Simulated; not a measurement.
Level of theory: DFT PBE, scalar-relativistic, plane waves, PAW. Settings: cutoff 420 eV, Γ-centred meshes spaced at most about 0.3 Å⁻¹, and about 0.25 Å⁻¹ or finer for metals (2π included), Gaussian smearing. No spin polarisation.

Energies over the elements count from the elements' standard structures at the same level (O₂ as a molecule), with no fitted energy shifts. The references include grey tin.

These are static total energies at zero pressure. The comparison covers the computed candidates alone.

A search for SnO3 gave 8 distinct relaxed structures. Coordination counts O atoms around Sn (those within 1.25 times the shortest such distance or 1.15 times the sum of covalent radii; a plus sign parts nearer from farther groups; the shortest distance is added where it is long for a bond; a slash parts the counts of unlike sites). Cells relaxed within their symmetry can be saddle points.

Question: What is the best candidate for SnO3?

Answer: The one with space group P6_3/mmc (No. 194), reached from: anti-Na3As type (P6_3/mmc). It has a = 3.679 Å, c = 7.912 Å, 11.6 Å³/atom, no gap on the mesh. Around Sn lie 5 O at 2.04–2.12 Å; O on a site of symmetry -6m2 is surrounded by 3 Sn at 2.12 Å; around O on a site of symmetry 3m lie 1 Sn at 2.04 Å and 3 O at 2.13 Å. Its energy over the elements is −0.35 eV/atom. Whether it is stable depends on the other phases of the system, which aren't compared here. An observed structure of this formula, if there is one, may be missing.

```
Sn O
1.0
     3.67867    0.00000    0.00000
    -1.83933    3.18582    0.00000
     0.00000    0.00000    7.91223
Sn O
2 6
Direct
  0.33333 0.66667 0.25000
  0.66667 0.33333 0.75000
  0.00000 0.00000 0.25000
  0.00000 0.00000 0.75000
  0.33333 0.66667 0.50775
  0.66667 0.33333 0.00775
  0.33333 0.66667 0.99225
  0.66667 0.33333 0.49225
```

Question: How much higher is the Cmcm structure with 12.4 Å³/atom and coordination Sn 5+4 (reached from: NdTe3 type (Cmcm))?

Answer: 113 meV/atom. It has no gap on its mesh.

Question: How much higher is the Pm-3m structure with 27.6 Å³/atom and coordination Sn 6/24 from 4.3 Å (reached from: random cell)?

Answer: 0.88 eV/atom. It has no gap on its mesh. It holds O–O pairs (shortest 1.32 Å, as in superoxide).
